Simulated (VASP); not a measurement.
# PbSe in VASP: work function with PBE

Aim: the work function of PbSe with PBE.

All numbers are computed with VASP 6.6.1; they aren't measurements. Logs are shortened: lines on timing, memory, paths and dates and some standing lists are left out, and cuts for length are marked.

**1. The structure**

The cell holds a slab with vacuum, 8 atoms: a = 4.327 Å, b = 4.327 Å, c = 23.180 Å, α = 90.00°, β = 90.00°, γ = 90.00°.

The cell was built by a generator and needn't be a form met in nature.

**2. Work function, PBE**

File INCAR:

```
ALGO = Fast
DIPOL = 0.5 0.5 0.500
EDIFF = 1E-6
ENCUT = 520
GGA = PE
IDIPOL = 3
ISIF = 2
ISMEAR = 0
KPAR = 2
LASPH = True
LCHARG = True
LDIPOL = True
LREAL = False
LVACPOTAV = True
LVHAR = True
LWAVE = False
NELM = 100
PREC = Accurate
SIGMA = 0.03
```

File KPOINTS:

```
k-points
0
Gamma
  6 6 1
```

File POSCAR:

```
PbSe                                    
1.0
    4.3274935000      0.0000000000      0.0000000000
    0.0000000000      4.3274935000      0.0000000000
    0.0000000000      0.0000000000     23.1800000000
  Pb              Se            
     4     4
Direct
     0.0000000000000000    0.0000000000000000    0.3038235262698459
     0.5000000000000000    0.5000000000000000    0.4265536297534214
     0.0000000000000000    0.0000000000000000    0.5734463702465789
     0.5000000000000000    0.5000000000000000    0.6961764737301541
     0.5000000000000000    0.5000000000000000    0.3001509295865463
     0.0000000000000000    0.0000000000000000    0.4289727028982496
     0.5000000000000000    0.5000000000000000    0.5710272971017504
     0.0000000000000000    0.0000000000000000    0.6998490704134538
```

Potentials or basis: VASP PAW PBE potentials, release 64 (Pb_d, Se).

Started as:

```
$ cat potpaw_PBE.64/Pb_d/POTCAR potpaw_PBE.64/Se/POTCAR > POTCAR
$ mpirun -np 2 vasp_std > vasp.out
```

OUTCAR:

```text
EDIFF = 1E-6
   ENCUT = 520
   GGA = PE
   ISIF = 2
   ISMEAR = 0
   LASPH = True
   LREAL = False
   NELM = 100
   PREC = Accurate

 ion  position               nearest neighbor table
   1  0.000  0.000  0.304-   6 2.90   5 3.06   5 3.06   5 3.06   5 3.06
   2  0.500  0.500  0.427-   5 2.93   6 3.06   6 3.06   6 3.06   6 3.06   7 3.35
   3  0.000  0.000  0.573-   8 2.93   7 3.06   7 3.06   7 3.06   7 3.06   6 3.35
   4  0.500  0.500  0.696-   7 2.90   8 3.06   8 3.06   8 3.06   8 3.06
   5  0.500  0.500  0.300-   2 2.93   1 3.06   1 3.06   1 3.06   1 3.06
   6  0.000  0.000  0.429-   1 2.90   2 3.06   2 3.06   2 3.06   2 3.06   3 3.35
   7  0.500  0.500  0.571-   4 2.90   3 3.06   3 3.06   3 3.06   3 3.06   2 3.35
   8  0.000  0.000  0.700-   3 2.93   4 3.06   4 3.06   4 3.06   4 3.06

  LATTYP: Found a simple tetragonal cell.
 ALAT       =     4.3274935000
 C/A-ratio  =     5.3564494089

  Lattice vectors:

 A1 = (   4.3274935000,   0.0000000000,   0.0000000000)
 A2 = (   0.0000000000,   4.3274935000,   0.0000000000)
 A3 = (   0.0000000000,   0.0000000000,  23.1800000000)

Analysis of symmetry for initial positions (statically):
=====================================================================
 Subroutine PRICEL returns:
 Original cell was already a primitive cell.

 Routine SETGRP: Setting up the symmetry group for a
 simple tetragonal supercell.

 Subroutine GETGRP returns: Found 16 space group operations
 (whereof  8 operations were pure point group operations)
 out of a pool of 16 trial point group operations.

The static configuration has the point symmetry C_4v.
 The point group associated with its full space group is D_4h.

Analysis of symmetry for dynamics (positions and initial velocities):
=====================================================================
 Subroutine PRICEL returns:
 Original cell was already a primitive cell.

 Routine SETGRP: Setting up the symmetry group for a
 simple tetragonal supercell.

 Subroutine GETGRP returns: Found 16 space group operations
 (whereof  8 operations were pure point group operations)
 out of a pool of 16 trial point group operations.

The dynamic configuration has the point symmetry C_4v.
 The point group associated with its full space group is D_4h.

 Subroutine INISYM returns: Found 16 space group operations
 (whereof  8 operations are pure point group operations),
 and found     1 'primitive' translations

[... 103 lines left out ...]
   NUPDOWN=      -1.0000    fix difference up-down
   EMIN   =  10.00;   EMAX   =-10.00  energy-range for DOS
   EFERMI =   0.00;   METHOD = LEGACY
   ISMEAR =     0;   SIGMA  =   0.03  broadening in eV -4-tet -1-fermi 0-gaus
   EFERMI_NEDOS =   21; number of points for ismear=-14 and -15
   IALGO  =     68    algorithm
   IMIX   =      4    mixing-type and parameters
     AMIX     =   0.40;   BMIX     =  1.00
     AMIX_MAG =   1.60;   BMIX_MAG =  1.00
  volume/ion in A,a.u.               =      54.26       366.18
  Fermi-wavevector in a.u.,A,eV,Ry     =   0.931628  1.760522 11.808925  0.867932
  Thomas-Fermi vector in A             =   2.058142
   LORBIT       =      0    0 simple, 1 ext, 2 COOP (PROOUT), +10 PAW based schemes
   GGA     = PE    functional components
   LHFCALC =     F    Hartree Fock is set to
   AEXX    =    0.0000 exact exchange contribution
   IVDW    =     0    specifies the selected vdW correction
   LEPSILON=     F    determine dielectric tensor
   LRPA    =     F    only Hartree local field effects (RPA)
 non-spin polarized calculation
 RMM-DIIS sequential band-by-band and
 Gauss-broadening in eV      SIGMA  =   0.03
  energy-cutoff  :      520.00
  volume of cell :      434.10
 maximum number of plane-waves:     11816
   NGX = 17   NGY = 17   NGZ = 87

 dipolmoment           0.000000      0.000000     -0.000000 electrons x Angstroem

 number of electron      80.0000026 magnetization

 dipolmoment           0.000000      0.000000      0.000000 electrons x Angstroem

 Free energy of the ion-electron system (eV)
  ---------------------------------------------------
  ext. energy  EPLUGINS =         0.00000000
  ---------------------------------------------------
  free energy    TOTEN  =       -32.37270209 eV

  energy without entropy =      -32.37270209  energy(sigma->0) =      -32.37270209

 E-fermi :   0.5537     XC(G=0):  -5.5486

 val. band max:        0.3646099847   @ k =   0.5000   0.0000   0.0000
 cond. band min:       1.4939581169   @ k =   0.5000   0.0000   0.0000
 fundamental gap:      1.1293481321
 Fermi energy:         0.5536680668

 k-point     1 :       0.0000    0.0000    0.0000
  band No.  band energies     occupation
      1     -16.2782      2.00000
      2     -16.2692      2.00000
      3     -16.1676      2.00000
      4     -16.1676      2.00000
      5     -16.1672      2.00000
      6     -16.1672      2.00000
[... 499 lines left out ...]
     47       5.4011      0.00000
     48       5.4012      0.00000

------------------------ aborting loop because EDIFF is reached ----------------------------------------

  FORCE on cell =-STRESS in cart. coord.  units (eV):
  Direction    XX          YY          ZZ          XY          YZ          ZX
  --------------------------------------------------------------------------------------
  -------------------------------------------------------------------------------------
  Total        3.0922187      3.0922187      0.0217445      0.0000000      0.0000000      0.0000000
  in kB       11.4128605     11.4128605      0.0802553      0.0000000      0.0000000      0.0000000
  external PRESSURE =       7.6353254 kB  Pullay stress =       0.0000000 kB

 VOLUME and BASIS-vectors are now :
 -----------------------------------------------------------------------------
  energy-cutoff  :      520.00
  volume of cell :      434.10
      direct lattice vectors                 reciprocal lattice vectors
     4.327493500  0.000000000  0.000000000     0.231080647  0.000000000  0.000000000
     0.000000000  4.327493500  0.000000000     0.000000000  0.231080647  0.000000000
     0.000000000  0.000000000 23.180000000     0.000000000  0.000000000  0.043140638

 POSITION                                       TOTAL-FORCE (eV/Angst)
 -----------------------------------------------------------------------------------
      0.00000      0.00000      7.04263        -0.000000     -0.000000     -0.011532
      2.16375      2.16375      9.88751        -0.000000      0.000000     -0.003122
      0.00000      0.00000     13.29249        -0.000000     -0.000000      0.003122
      2.16375      2.16375     16.13737         0.000000      0.000000      0.011532
      2.16375      2.16375      6.95750        -0.000000      0.000000      0.004501
      0.00000      0.00000      9.94359        -0.000000      0.000000     -0.000030
      2.16375      2.16375     13.23641        -0.000000     -0.000000      0.000030
      0.00000      0.00000     16.22250        -0.000000     -0.000000     -0.004501
 -----------------------------------------------------------------------------------
    total drift:                                0.000000      0.000000     -0.000000

  FREE ENERGIE OF THE ION-ELECTRON SYSTEM (eV)
  ---------------------------------------------------
  free  energy   TOTEN  =       -32.3727020885 eV

  energy  without entropy=      -32.3727020885  energy(sigma->0) =      -32.37270209

 vacuum level on the upper side and lower side of the slab         4.855         4.855
```

stdout:

```text
POSCAR found type information on POSCAR PbSe
 POSCAR found :  2 types and       8 ions
 scaLAPACK will be used
 LDA part: xc-table for (Slater+PW92), standard interpolation
 POSCAR, INCAR and KPOINTS ok, starting setup
 FFT: planning ... GRIDC
 FFT: planning ... GRID_SOFT
 FFT: planning ... GRID
 WAVECAR not read
 entering main loop
 -----------------------------------------------------------------------------
|                                                                             |
|           W    W    AA    RRRRR   N    N  II  N    N   GGGG   !!!           |
|           W    W   A  A   R    R  NN   N  II  NN   N  G    G  !!!           |
|           W    W  A    A  R    R  N N  N  II  N N  N  G       !!!           |
|           W WW W  AAAAAA  RRRRR   N  N N  II  N  N N  G  GGG   !            |
|           WW  WW  A    A  R   R   N   NN  II  N   NN  G    G                |
|           W    W  A    A  R    R  N    N  II  N    N   GGGG   !!!           |
|                                                                             |
|     Did not find any points to average over, which means that no vacuum     |
|     field-free region was found. Please increase the size of  your cell     |
|     in the dimension of the dipole correction to obtain accurate            |
|     workfunction values.                                                    |
|                                                                             |
 -----------------------------------------------------------------------------
```

It took 4.4 min on 2 MPI ranks of Intel Xeon Platinum 8488C (Sapphire Rapids), shared host; peak memory 0.52 GiB.

Results:

* Free energy: -32.3727 eV
* Largest force: 0.012 eV/Å
* Band gap on the k mesh: 1.13 eV, direct
* Ionisation potential of the upper face: 4.49 eV

Forces in eV/Å, atoms in the order of the input:
```
Pb   0.000  0.000 -0.012
Pb   0.000  0.000 -0.003
Pb   0.000  0.000  0.003
Pb   0.000  0.000  0.012
Se   0.000  0.000  0.005
Se   0.000  0.000  0.000
Se   0.000  0.000  0.000
Se   0.000  0.000 -0.005
```

Levels at points of the mesh, in eV from the valence-band top:
```
           k point  band 37  band 38  band 39  band 40  band 41  band 42  band 43  band 44
(0.00, 0.00, 0.00)    -1.61    -1.61    -0.99    -0.73     1.89     2.81     3.93     4.20
(0.50, 0.00, 0.00)    -0.23    -0.23     0.00     0.00     1.13     1.13     1.53     1.53
(0.50, 0.50, 0.00)    -2.19    -2.19    -1.10    -1.10     2.79     2.79     4.35     4.35
```

Caveat: spin-orbit coupling is left out, which as a rule narrows the gap of such compounds by several tenths of an eV.
